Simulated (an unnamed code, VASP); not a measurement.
**Two plane-wave programs on RbBr**

```
CELL_PARAMETERS angstrom
3.80927 0.00000 0.00000
0.00000 3.80927 0.00000
0.00000 0.00000 3.80927
ATOMIC_POSITIONS crystal
Rb 0.00000 0.00000 0.00000
Br 0.50000 0.50000 0.50000
```

The cell was built by a generator and needn't be a form met in nature.

Alike in both runs: task single point; functional r2SCAN; k mesh 5 × 5 × 5; occupations gaussian, width 0.0902 eV; no spin polarisation.

```csv
,VASP,unnamed code
version,VASP 6.6.1,unnamed code
potentials or method,"VASP PAW PBE potentials, release 64 (Rb_sv, Br)",PAW plane waves
plane-wave cutoff (eV),520,500
valence electrons in the cell,16,16
```

|  | VASP | unnamed code | unnamed code less VASP |
| --- | --- | --- | --- |
| gap on the k mesh at the Fermi level (eV) | 5.77 | 5.77 | +0.002 |
| pressure (GPa) | 7.7 | 7.6 | -0.09 |

Caveats: the PAW data sets were made with another functional, which shifts forces and pressure a little (VASP); an odd mesh through Γ misses points on the zone boundary, where band edges often lie. r2SCAN opens gaps a little over a GGA but as a rule still falls short of measured ones.
